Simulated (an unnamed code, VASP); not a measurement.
# One calculation of Cr, two programs

```
Cr
1.0
    -1.41496    1.41496    1.41496
     1.41496   -1.41496    1.41496
     1.41496    1.41496   -1.41496
Cr
1
Direct
  0.00000 0.00000 0.00000
```

Alike in both runs: task single point; functional r2SCAN; k mesh 15 × 15 × 15; occupations gaussian, width 0.2 eV; no spin polarisation.

```csv
,VASP,unnamed code
version,VASP 6.6.1,unnamed code
potentials or method,"VASP PAW PBE potentials, release 64 (Cr_pv)","plane waves (500 eV) with PAW, scalar-relativistic"
plane-wave cutoff (eV),520,500
valence electrons in the cell,12,14
```

The unnamed code gave:

| Quantity | Value |
| --- | --- |
| pressure (GPa) | 0.0 |

What did VASP give for the same quantities?

Pressure (GPa): 0.6.

The functional is the same, so the differences come from potentials, cutoffs and numerics. The two sets of potentials don't hold the same shells in valence.

Caveats: the PAW data sets were made with another functional, which shifts forces and pressure a little (VASP); the run has no spin polarisation. Spin polarisation is off, so any magnetic state and its effect on volume and gap are missing.

How long it took:

|  | VASP | unnamed code |
| --- | --- | --- |
| wall time | not given | 1.4 s |
| run on | 1 core | 2 threads |
| processor | Intel Xeon 6975P-C | Arm Neoverse V1 |
| launch command | `mpirun -np 1 vasp_std > vasp.out` | `dft run input.yaml --threads 2 --pin off --max-ram 5120MiB --backend cpu --events-out ev --progress --plain --runs-dir out` |

Each time is that of a single run on a shared host, so it is rough. A time includes anything else that the run computed. The unnamed code was a development build. These times show the scale of the cost.
